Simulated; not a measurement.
A set of 12 reactions (group exchange), with CCSD(T)/CBS values in kJ/mol:

```
                                                                                                        reaction     ΔE
                                               `O=C(O)C[SiH2]F` + `CO[SiH2]BO` → `OB[SiH2][SiH2]F` + `COCC(=O)O`  178.6
                                                    `N[SiH]([SiH3])CCl` + `C1CO1` → `N[SiH2][SiH3]` + `ClCC1CO1`   18.6
                                                               `OBNCO` + `[SiH3][TeH]` → `OC[SiH2][TeH]` + `NBO`  -27.3
                                                          `N[BH][SbH2]` + `CC(C)CS` → `CC(C)BN` + `S[CH2][SbH2]`   14.0
                                                               `C=CNC(=C)S` + `C=CC=N` → `C=CC=CC=N` + `C=C(N)S`  -50.2
                                                        `OBS` + `F[SiH]([SiH3])Cl` → `OB[Si](F)([SiH3])Cl` + H₂S   93.5
                                  `N=C[SiH2][SeH]` + `[F][SnH]([F])[F]` → `[F][Sn]([F])([F])[SeH]` + `N=C[SiH3]`  -11.0
`C[N](C)[Zr]([OH])([N](C)C)[N](C)C` + `Ic1cccc2ccccc12` → `C[N](C)[Zr]([I])([N](C)C)[N](C)C` + `Oc1cccc2ccccc12`  -47.0
                                                        `F[CH](F)[SnH2][SH]` + SiH₄ → `[SiH3][SnH2][SH]` + `FCF`  -76.1
                                               `[F][Al]([SiH3])[Cl]` + `[SnH4]` → `[SiH3][Al]([Cl])[SnH3]` + H–F  135.4
                                         `C[Si](N)(O)[SiH3]` + `N[SiH](F)F` → `N[Si](F)(F)[SiH3]` + `C[SiH](N)O`    4.1
                                                             `O=C(O)C[SiH2]F` + CH₃NH₂ → `NC[SiH2]F` + `CC(=O)O`    7.3
```

Calculated with an electronic-structure code (gas phase, PBE0-D4/def2-TZVP geometries, no zero-point term in ΔE). CCSD(T)/CBS is the MP2 limit (def2-TZVPP, def2-QZVPP) plus CCSD(T) − MP2 in def2-TZVPP, frozen cores. This one scheme is used for every species. DFT in def2-TZVPP. B3LYP here is the variant with VWN-RPA as its local correlation; programs differ in this. def2 core potentials past Kr. For I, Sb, Se, Sn, Te, Zr outer-core shells are correlated without core-valence functions, which leaves a few kJ/mol of doubt a bond. Scalar relativity is left out up to krypton. One conformer a species, not always the lowest.

Problem. Give the mean, mean absolute and largest difference (level minus CCSD(T)/CBS, kJ/mol) for: PBE-D4, r2SCAN-D4, PBE0-D4, B3LYP-D4, B2PLYP, PBE0, B3LYP, MP2/def2-TZVPP, SCS-MP2/def2-TZVPP, CCSD/def2-TZVPP, HF/def2-QZVPP, MP2/def2-QZVPP, HF/CBS(def2), MP2/CBS(def2). (Estimate.)

Solution. The program gave:
| level | mean | mean absolute | largest |
| --- | --- | --- | --- |
| PBE-D4 | -4.0 | 5.3 | -31.1 |
| r2SCAN-D4 | -0.9 | 4.5 | -15.6 |
| PBE0-D4 | -3.6 | 5.3 | -21.1 |
| B3LYP-D4 | -0.3 | 3.3 | -9.8 |
| B2PLYP | 1.0 | 3.3 | 15.5 |
| PBE0 | -3.5 | 5.3 | -20.3 |
| B3LYP | -0.4 | 4.9 | 16.5 |
| MP2/def2-TZVPP | 2.6 | 3.3 | 11.2 |
| SCS-MP2/def2-TZVPP | 3.1 | 4.1 | 13.5 |
| CCSD/def2-TZVPP | 1.2 | 2.6 | 10.1 |
| HF/def2-QZVPP | 1.5 | 9.3 | 31.7 |
| MP2/def2-QZVPP | 2.1 | 3.2 | 13.9 |
| HF/CBS(def2) | 1.5 | 9.4 | 32.1 |
| MP2/CBS(def2) | 1.6 | 3.3 | 14.6 |

The largest T1 diagnostic in the set is 0.015, for `C[N](C)[Zr]([OH])([N](C)C)[N](C)C` (customary mark 0.02).

CCSD(T)/CBS is a level of theory with its own doubt, and the functionals carry their triple-zeta basis error, so these figures describe this set and don't rank the functionals.

Wall-clock times of runs on species here (2 to 30 atoms): PBE-D4/def2-TZVPP single point (47 runs), 0.2 to 24 s each on 2 to 11 threads, plus one NVIDIA H100 GPU for 6 of the runs; B3LYP-D4/def2-TZVPP single point (47 runs), 0.25 to 12 s each on 2 to 11 threads, plus one NVIDIA H100 GPU for 6 of the runs; r2SCAN-D4/def2-TZVPP single point (47 runs), 0.45 to 19 s each on 2 to 11 threads, plus one NVIDIA H100 GPU for 6 of the runs; MP2/def2-QZVPP single point (38 runs), 4.2 to 45 s each on 2 to 11 threads, plus one NVIDIA H100 GPU for 6 of the runs; PBE0-D4/def2-TZVP relaxation (47 runs), 0.6 s to 2.4 min each on 2 to 11 threads, plus one NVIDIA H100 GPU for 7 of the runs; CCSD(T)/def2-TZVPP single point (47 runs), 0.25 s to 14 min each on 2 to 11 threads, plus one NVIDIA H100 GPU for 9 of the runs. They ran on various AMD EPYC, Arm Neoverse and Intel Xeon processors (where recorded). Some hosts and some GPUs were shared, and the program was a development build.
